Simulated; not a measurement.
Level of theory: DFT PBE, scalar-relativistic, plane waves, PAW. Settings: cutoff 420 eV, Γ-centred meshes spaced at most about 0.3 Å⁻¹, and about 0.25 Å⁻¹ or finer for metals (2π included), Gaussian smearing. No spin polarisation.

These are static total energies at zero pressure.

Question: Which of these relaxed structures of Zn3BiO is the lowest in energy?
A.

```xyz
5
Lattice="4.4240 0.0000 0.0000 0.0000 4.4240 0.0000 0.0000 0.0000 4.4240" Properties=species:S:1:pos:R:3 pbc="T T T"
Zn    0.0000    2.2120    2.2120
Zn    2.2120    0.0000    2.2120
Zn    2.2120    2.2120    0.0000
Bi    0.0000    0.0000    0.0000
O     2.2120    2.2120    2.2120
```

B.

```xyz
5
Lattice="4.9758 0.0000 0.0000 -2.4879 4.3092 0.0000 0.0000 0.0000 4.9616" Properties=species:S:1:pos:R:3 pbc="T T T"
Zn    2.0488    0.0000    0.0000
Zn   -1.0244    1.7743    0.0000
Zn    1.4635    2.5349    0.0000
Bi    0.0000    0.0000    2.4808
O     0.0000    0.0000    0.0000
```

Answer: A. The other, B, lies 73 meV/atom higher. Forms: A antiperovskite type, Pm-3m; B P-62m. Counting Bi or Zn atoms around O (for each partner element, those within 1.25 times its shortest distance or 1.15 times the sum of covalent radii, where it is the nearest in units of that sum or under 1.3): A has O 6; B has O 5. Both come from invented guesses.

Spin–orbit coupling, which can matter for Bi, is left out. Cells relaxed within their symmetry can be saddle points. Some structure types and database cells were kept out of the candidates from the start, so a known form may be missing.
